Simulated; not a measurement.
All numbers below come from DFT PBE, scalar-relativistic, plane waves, PAW. All cells share a 420 eV cutoff and Γ-centred k meshes spaced at most about 0.3 Å⁻¹ (about 0.25 or finer for metals, 2π included). No spin polarisation.

All energies are static (0 K, no zero-point motion).

Two forms of Al3As were relaxed alike.

A.

```
CELL_PARAMETERS angstrom
4.76722 0.00000 0.00000
0.00000 5.88722 0.00000
0.00000 0.00000 5.01987
ATOMIC_POSITIONS crystal
Al 0.00000 0.25745 0.85519
Al 0.00000 0.74255 0.85519
Al 0.50000 0.75745 0.14481
Al 0.50000 0.24255 0.14481
Al 0.50000 0.00000 0.67011
Al 0.00000 0.50000 0.32989
As 0.00000 0.00000 0.39535
As 0.50000 0.50000 0.60466
```

B.

```
CELL_PARAMETERS angstrom
5.22306 0.00000 0.00000
0.00000 5.22306 0.00000
0.00000 0.00000 5.22306
ATOMIC_POSITIONS crystal
Al 0.00000 0.50000 0.25000
Al 0.00000 0.50000 0.75000
Al 0.25000 0.00000 0.50000
Al 0.75000 0.00000 0.50000
Al 0.50000 0.75000 0.00000
Al 0.50000 0.25000 0.00000
As 0.00000 0.00000 0.00000
As 0.50000 0.50000 0.50000
```

Task: Which is lower in energy, and by how much?

Result: A is lower, by 90 meV/atom. A has Al and As ordered on hcp sites, space group Pmmn (No. 59), 17.6 Å³/atom and no gap on its mesh; B has the A15 type, space group Pm-3n (No. 223), 17.8 Å³/atom and no gap. Counting Al atoms around As (those within 1.25 times the shortest such distance or 1.15 times the sum of covalent radii; the shortest distance is added where it is long for a bond), A has As 12 and B has As 12 from 2.9 Å. Even the lower one lies +0.09 eV/atom against the reference forms of the elements (uncorrected), so neither is stable at this level. Both come from invented guesses. The lowest form computed isn't among them: it has space group R-3c (No. 167), 19.0 Å³/atom and lies 34 meV/atom below the best shown.

Cells relaxed within their symmetry can be saddle points. Some candidate types were left out of the draw beforehand, so a known form may be missing.
